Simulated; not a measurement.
Crystal: TiTe.

```
Ti Te
1.0
     0.00000    3.05007    3.05007
     3.05007    0.00000    3.05007
     3.05007    3.05007    0.00000
Ti Te
1 1
Cartesian
  3.0501 3.0501 3.0501
  0.0000 0.0000 0.0000
```

The cell comes from a database or a generator and needn't be the stable form of this composition.

Base run:

| Quantity | Value |
| --- | --- |
| Program | unnamed code |
| Functional | PBE |
| Potentials or basis | built-in PAW |
| Cutoff | 420 eV |
| Density cutoff | 1680 eV |
| k mesh | 8 × 8 × 8 |
| Occupations | fermi-dirac, width 0.05 eV |
| Spin | no spin polarisation |
| Hubbard terms | Ti d U = 5 eV |

Its results: band gap on the k mesh none (metal or under the smearing width); pressure -6.7 GPa.

The run is repeated on the same cell with these changes: hubbard terms from Ti d U = 5 eV to Ti d U = 8 eV. What comes out?

Band gap on the k mesh none (metal or under the smearing width); pressure -4.1 GPa.

Caveats: U without spin polarisation on a metal has little footing; the U is typed as a test and isn't derived for this compound.

Not every run made on this cell is shown here.

Time and hardware: of two timed runs behind this (PBE+U single point; inputs of 2 atoms), the shorter took 2 s of wall time and the longer 2.1 s, on 2 threads of Arm Neoverse V2. The hosts were shared, and the program was a development build.
